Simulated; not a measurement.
The elements of this relaxed trial crystal are hidden behind letters.

```
lattice vectors (Å)
   6.1279    0.0000    0.0000
   0.0000    6.1279    0.0000
   0.0000    0.0000    6.1279
fractional positions
X 0.7561 0.7561 0.2439
X 0.7561 0.2439 0.7561
X 0.2439 0.7561 0.7561
X 0.2439 0.2439 0.2439
Z 0.0000 0.5000 0.5000
Z 0.5000 0.0000 0.5000
Z 0.5000 0.5000 0.0000
Q 0.0000 0.0000 0.0000
```

The calculation used DFT PBE, scalar-relativistic, plane waves, PAW. The final run on the 8-atom cell used 420 eV, a Γ-centred 6×6×6 mesh, 0.02 eV smearing and no spin polarisation.

```
Space group                              : P-43m (No. 215)
Conventional cell                        : a = 6.128 Å
Volume per atom                          : 28.76 Å³
Density                                  : 5.19 g/cm³
Formation energy                         : −0.635 eV/atom
Gap on the 6×6×6 mesh of the 8-atom cell : 0.60 eV
```

Energies are uncorrected and count from the elements' standard states at the same level.

Question: X is a d-block element of period 5, Z is a p-block element of period 4 and Q is a p-block element of period 3. Which elements are they?

Answer: X = Cd, Z = Se, Q = S, so the formula is Cd4Se3S. Density times volume gives a mean mass of 5.19 × 28.76/1.6605 = 89.9 u per atom, and this set has 89.8 u. Cd is surrounded by 1 S at 2.59 Å and 3 Se at 2.68 Å; Se has 4 Cd at 2.68 Å; S is surrounded by 4 Cd at 2.59 Å. Other sets within the hints have nearly the same mass, so mass alone doesn't settle it; this one was computed.

Kohn–Sham gaps at this level usually fall short of measured ones. A later test with randomly moved atoms came back to the same energy, though modes that don't fit the test's cell weren't probed.

Wall times with 8 atoms in the input, where recorded: PBE single point, 13 s; PBE cell relaxation (2 runs), 65 s to 2.4 min each. They ran on one thread of AMD EPYC 7R43 (Zen 3). Launch command: `dft run input.yaml --threads 1 --pin off --max-ram 2560MiB --backend cpu --events-out ev --progress --plain --runs-dir out`. Each time covers all that its run computed. The hosts were shared with other jobs. The program was a development build.
